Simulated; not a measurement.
Theory: DFT PBE, scalar-relativistic, plane waves, PAW. All cells share a 420 eV cutoff and Γ-centred k meshes spaced at most about 0.3 Å⁻¹ (about 0.25 or finer for metals, 2π included). No spin polarisation in the final relaxations.

All energies are static (0 K, no zero-point motion). All come from trial cells, and lower structures may exist.

Problem. These unrelaxed guesses for SiSn2 are each relaxed within their symmetry. Order them by the energy at which they end, lowest first.
A.

```
CELL_PARAMETERS angstrom
3.07658 0.00000 0.00000
-1.53829 2.66439 0.00000
0.00000 0.00000 17.40572
ATOMIC_POSITIONS crystal
Si 0.33333 0.66667 0.41667
Si 0.66667 0.33333 0.58333
Sn 0.33333 0.66667 0.08333
Sn 0.33333 0.66667 0.75000
Sn 0.66667 0.33333 0.25000
Sn 0.66667 0.33333 0.91667
```

B.

```
CELL_PARAMETERS angstrom
3.23519 0.00000 0.00000
-1.61759 2.80175 0.00000
0.00000 0.00000 15.74085
ATOMIC_POSITIONS crystal
Si 0.33333 0.66667 0.66667
Si 0.33333 0.66667 0.33333
Sn 0.66667 0.33333 0.83333
Sn 0.66667 0.33333 0.16667
Sn 0.66667 0.33333 0.50000
Sn 0.33333 0.66667 0.00000
```

C.

```
CELL_PARAMETERS angstrom
0.00000 2.52731 6.50699
2.16900 0.00000 6.50699
2.16900 2.52731 0.00000
ATOMIC_POSITIONS crystal
Si 0.00000 0.00000 0.00000
Sn 0.33333 0.33333 0.66667
Sn 0.66667 0.66667 0.33333
```

Solution. A (ends in P-3m1, 0 meV/atom), C (ends in Fmmm, 106 meV/atom), B (ends in P-6m2, 182 meV/atom). Even the lowest end lies +0.19 eV/atom against the elements.

Cells relaxed within their symmetry can be saddle points. Some types were kept out of the candidates beforehand, so the set may lack a known form.

Time and hardware: 3 of the runs behind this (PBE cell relaxation; inputs of 3 to 6 atoms) took 4.8 to 11 min of wall time each, on one thread of Intel Xeon at 2.5 GHz (Skylake/Cascade Lake). Launch command: `dft run input.yaml --threads 1 --pin off --max-ram 2560MiB --backend cpu --events-out ev --progress --plain --runs-dir out`. The hosts were shared, so the times are rough. The program was a development build.
